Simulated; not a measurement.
The elements of this relaxed trial crystal are hidden behind letters.

```
lattice vectors (Å)
   3.1407   -2.9099    0.0000
   3.1407    2.9099    0.0000
   0.0000    0.0000    6.1893
fractional positions
X 0.2226 0.7774 0.2500
X 0.7774 0.2226 0.7500
Z 0.7028 0.2972 0.2500
Z 0.2972 0.7028 0.7500
Q 0.0000 0.0000 0.0000
Q 0.0000 0.0000 0.5000
```

Theory: DFT PBE, scalar-relativistic, plane waves, PAW. Settings of the last relaxation (6-atom cell): 420 eV, 10×10×6 k points, Gaussian smearing of 0.10 eV, no spin polarisation.

| Quantity | Value |
| --- | --- |
| Space group | Cmcm (No. 63) |
| Conventional cell | a = 6.281 Å, b = 5.820 Å, c = 6.189 Å |
| Volume per atom | 18.85 Å³ |
| Density | 5.76 g/cm³ |
| Energy over the elements | −0.47 eV/atom |
| Gap on the 10×10×6 mesh of the 6-atom cell | 0 eV (a metal) |

Energies are uncorrected and count from the elements' standard states at the same level.

Question: X is a d-block element of period 4, Z is a p-block element of period 5 and Q is a p-block element of period 2. Which elements are they?

Answer: X = Zn, Z = In, Q = O, so the formula is ZnInO. Density times volume gives a mean mass of 5.76 × 18.85/1.6605 = 65.4 u per atom, and this set has 65.4 u. Around Zn lie 2 O at 2.02 Å, 1 In at 2.79 Å and 5 In at 3.03–3.14 Å; In is surrounded by 2 O at 2.32 Å, 1 Zn at 2.79 Å and 5 Zn at 3.03–3.14 Å; O has 2 Zn at 2.02 Å and 2 In at 2.32 Å. Other sets within the hints have nearly the same mass, so mass alone doesn't settle it; this one was computed.

Symmetry constrained the relaxation, so the result can be a saddle point. Another cell of ZnInO relaxed alike, in P4/nmm, lies 244 meV/atom lower, so this cell isn't the stable form at this level.

Wall times with 6 atoms in the input, where recorded: PBE single point (3 runs), 10 to 38 s each; PBE cell relaxation (3 runs), 4.1 to 21 min each. They ran on one thread of Intel Xeon at 2.5 GHz (Skylake/Cascade Lake). Launch command: `dft run input.yaml --threads 1 --pin off --max-ram 2560MiB --backend cpu --events-out ev --progress --plain --runs-dir out`. Each time covers all that its run computed. The hosts were shared, and the program was a development build.
